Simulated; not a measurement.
The calculation used DFT PBE, scalar-relativistic, plane waves, PAW, and for the lanthanide a 4f-in-core norm-conserving potential. Settings: cutoff 660 eV, Γ-centred meshes spaced at most about 0.3 Å⁻¹, and about 0.25 Å⁻¹ or finer for metals (2π included), Gaussian smearing. No spin polarisation in the final relaxations.

All energies are static (0 K, no zero-point motion).

Compare these two cells of SrPrI, each relaxed at this level.

A.

Space group P4/nmm:1 (No. 129). a = 5.290 Å, b = 5.290 Å, c = 10.494 Å, α = 90.00°, β = 90.00°, γ = 90.00°
```csv
atom,site,symmetry,x,y,z
Sr,2c,4mm,0.0000,0.5000,0.8101
Pr,2b,-4m2,0.0000,0.0000,0.5000
I,2a,-4m2,0.0000,0.0000,0.0000
```

B.

Space group P-6m2 (No. 187). a = 5.662 Å, b = 5.662 Å, c = 4.286 Å, α = 90.00°, β = 90.00°, γ = 120.00°
```json
{"atom": "Sr", "site": "1f", "symmetry": "-6m2", "x": "0.6667", "y": "0.3333", "z": "0.5000"}
{"atom": "Pr", "site": "1c", "symmetry": "-6m2", "x": "0.3333", "y": "0.6667", "z": "0.0000"}
{"atom": "I", "site": "1a", "symmetry": "-6m2", "x": "0.0000", "y": "0.0000", "z": "0.0000"}
```

**Question.** Which form is favoured at zero pressure, and by what margin per atom?

**Answer.** A is lower, by 48 meV/atom. A has space group P4/nmm (No. 129), 48.9 Å³/atom and no gap on its mesh; B has space group P-6m2 (No. 187), 39.7 Å³/atom and no gap. Counting I atoms around Pr and Sr (those within 1.25 times the shortest such distance or 1.15 times the sum of covalent radii, 1.27 where that leaves under three; a plus sign parts nearer from farther groups; the shortest distance is added where it exceeds 1.18 times the sum of covalent radii), A has Sr 4, Pr 2+8 from 5.2 Å and B has Sr 6, Pr 3. The lower one is the more open, so pressure narrows the difference. In A, Sr is surrounded by 4 I at 3.31 Å and 4 Pr at 4.19 Å; Pr is surrounded by 4 Pr at 3.74 Å and 4 Sr at 4.19 Å; I is surrounded by 4 Sr at 3.31 Å and 4 I at 3.74 Å. In B, Sr is surrounded by 6 I at 3.91 Å, 6 Pr at 3.91 Å and 2 Sr at 4.29 Å; Pr has 3 I at 3.27 Å, 6 Sr at 3.91 Å and 2 Pr at 4.29 Å; I has 3 Pr at 3.27 Å, 6 Sr at 3.91 Å and 2 I at 4.29 Å. Both come from invented guesses.

Spin–orbit coupling, which can matter for I, is left out. Cells relaxed within their symmetry can be saddle points.

The lanthanide is trivalent by construction, without f bands, f moments or other valences.

Timing: of two of the runs behind this (PBE cell relaxation; inputs of 3 to 6 atoms), the shorter took 10 min of wall time and the longer 19 min, on one thread of Intel Xeon at 2.5 GHz (Skylake/Cascade Lake). Launch command: `dft run input.yaml --threads 1 --pin off --max-ram 2560MiB --backend cpu --events-out ev --progress --plain --runs-dir out`. The hosts were shared, and the program was a development build.
